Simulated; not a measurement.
Level of theory: DFT PBE, scalar-relativistic, plane waves, PAW. Settings: cutoff 420 eV, Γ-centred meshes spaced at most about 0.3 Å⁻¹, and about 0.25 Å⁻¹ or finer for metals (2π included), Gaussian smearing. No spin polarisation.

Temperature and zero-point effects are left out.

Two forms of Ca2TaO4 were relaxed alike.

A.

```xyz
14
Lattice="-3.0495 3.3903 4.8511 3.0495 -3.3903 4.8511 3.0495 3.3903 -4.8511" Properties=species:S:1:pos:R:3 pbc="T T T"
Ca    0.0000    1.6951    1.1774
Ca    3.0495    0.0000    0.0000
Ca    0.0000    0.0000    4.8511
Ca    3.0495    1.6951    3.6737
Ta    1.5248   -1.6951    2.4255
Ta    1.5248    1.6951   -2.4255
O     0.0000    3.5569    2.5102
O     3.0495    3.2236   -2.3409
O     4.5600    1.6951   -0.4321
O     1.5390    1.6951   -0.4321
O     3.0495   -0.1666    2.3409
O     0.0000    0.1666    7.1920
O    -1.5105    1.6951    5.2832
O     1.5105    1.6951    5.2832
```

B.

```xyz
14
Lattice="5.7836 0.0000 0.0000 0.0000 9.8125 0.0000 0.0000 0.0000 3.1998" Properties=species:S:1:pos:R:3 pbc="T T T"
Ca    5.3588    6.6395    1.5999
Ca    0.4248    3.1730    1.5999
Ca    3.3166    1.7333    1.5999
Ca    2.4670    8.0793    1.5999
Ta    2.8918    4.9063    0.0000
Ta    0.0000    0.0000    0.0000
O     2.1671    3.0434    0.0000
O     3.6164    6.7691    0.0000
O     1.5359    5.3723    1.5999
O     4.2477    4.4403    1.5999
O     0.7247    7.9497    0.0000
O     5.0589    1.8629    0.0000
O     4.4277    9.3465    1.5999
O     1.3559    0.4660    1.5999
```

Problem. Which is lower in energy, and by how much?

Solution. B is lower, by 7 meV/atom. A has space group Imma (No. 74), 14.3 Å³/atom and no gap on its mesh; B has space group Pbam (No. 55), 13.0 Å³/atom and no gap. Counting O atoms around Ca and Ta (those within 1.25 times the shortest such distance or 1.15 times the sum of covalent radii; a plus sign parts nearer from farther groups; a slash parts the counts of unlike sites), A has Ca 4/6, Ta 6 and B has Ca 6+1, Ta 6. The denser one is the lower, and pressure would at first widen the difference. Both come from invented guesses.

The k mesh leaves some 4 meV/atom of noise in the energy of each metallic cell. Spin–orbit coupling, which can matter for Ta, is left out. Cells relaxed within their symmetry can be saddle points.
